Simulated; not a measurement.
Input and output of a single-point calculation on In₄Sb₃N, ordered on the zincblende lattice (R3m) with 8 atoms a cell (a plane-wave code, r2SCAN). Cell and atoms come from a relaxation with r2SCAN.

```yaml
crystal:
  lattice:
    - [2.1885861024, 1.2635807753, 14.4815745966]
    - [-2.1885861024, 1.2635807753, 14.4815745966]
    - [0.0, -2.5271615507, 14.4815745966]
  atoms:
    - { symbol: "N", position: [-0.0005341301, -0.0005341301, -0.0005341301] }
    - { symbol: Sb, position: [0.7421874729, 0.7421874729, 0.7421874729] }
    - { symbol: Sb, position: [0.4992317692, 0.4992317692, 0.4992317692] }
    - { symbol: Sb, position: [0.2562803651, 0.2562803651, 0.2562803651] }
    - { symbol: In, position: [0.6762941927, 0.6762941927, 0.6762941927] }
    - { symbol: In, position: [0.4343833856, 0.4343833856, 0.4343833856] }
    - { symbol: In, position: [0.1919192694, 0.1919192694, 0.1919192694] }
    - { symbol: In, position: [0.9502376753, 0.9502376753, 0.9502376753] }
kpoints:
  mp_grid: { grid: [8, 8, 8] }
  band_path:
    path:
      - [0.0, 0.0, 0.0]
      - [-0.5, -0.5, -0.5]
      - [-0.5, -0.1717422176, -0.8282577824]
      - [-0.1717422176, 0.1717422176, -0.5]
      - [0.0, 0.0, -0.5]
      - [0.0, 0.3358711088, -0.3358711088]
      - [-0.3358711088, 0.0, -0.6641288912]
      - [-0.5, 0.0, -0.5]
      - [0.0, 0.1007613326, -0.1007613326]
    npoints: 1
hamiltonian:
  xc: r2scan
scf:
  occupations: { method: fermi_dirac, width: 0.02 }
  n_extra_bands: 6
output:
  forces: true
  stress: true
  eigenvalues: true
```

Some lines of the output have been replaced by numbered gaps.
```
Functional definition: r2SCAN
Crystal: 8 atoms, lattice volume = 240.289 Å³
Basis set: ecut = 500 eV, 6017 PW (Γ), FFT grids on a1−a3, a2−a3, a3
[1]
Symmetry: 6 space group operations
Space group: R3m (ITA 160)
[2]
preconditioner: auto → LDOS  [metal: Δε(μ)=0.017 eV  σ=0.020 eV  ℏωp=20.3 eV  β→1.0]
SCF converged after 8 iterations
Free energy (F): -42328.810371 eV
Internal energy: -42328.808388 eV  (E = F + TS)
E sigma→0 (E₀):  -42328.809380 eV
Entropy (-TS):   -0.001983 eV (-0.248 meV/atom)
Fermi energy:    7.367489 eV
--- Forces (eV/Å), atoms counted from 1 ---
[3]
--- Stress (GPa, compression-positive) ---
       -0.026359       0.000000       0.000000
        0.000000      -0.026359       0.000000
        0.000000       0.000000       0.032366
  P = ⅓ Tr σ = -0.0068 GPa (-0.068 kbar)
```

Question: What stood in the gaps? They hold the forces, the band count, the count of irreducible k points.

Answer:
```
[1]
Bands: 57, of which v1, the nominal top of the filled ones, is band 51 counted from 1 (50 counted from 0)
[2]
k-points: 65 of 512 (time reversal used)
[3]
  atom   1  N       0.00000      0.00000    -0.00873
  atom   2  Sb      0.00000      0.00000    -0.00024
  atom   3  Sb      0.00000      0.00000    -0.02186
  atom   4  Sb      0.00000      0.00000    -0.04388
  atom   5  In      0.00000      0.00000      0.03948
  atom   6  In      0.00000      0.00000    -0.01562
  atom   7  In      0.00000      0.00000      0.04182
  atom   8  In      0.00000      0.00000      0.00899
```

Run as `dft run input.yaml --threads 4 --pin off --max-ram 6451MiB --backend cpu --events-out ev --progress --plain --runs-dir out`. It took 62 s on 4 threads of Arm Neoverse V1, on a shared host; peak host memory 1.5 GiB.

Values at 0 K without nuclear motion; spin polarisation is off, and the phase may be a hypothetical one.

No spin-orbit coupling is included; it can move band edges with weight on the heavy atoms by tenths of an eV.

Where bands overlap, v1 and c1 are numbered by the electron count and aren't everywhere filled or empty.
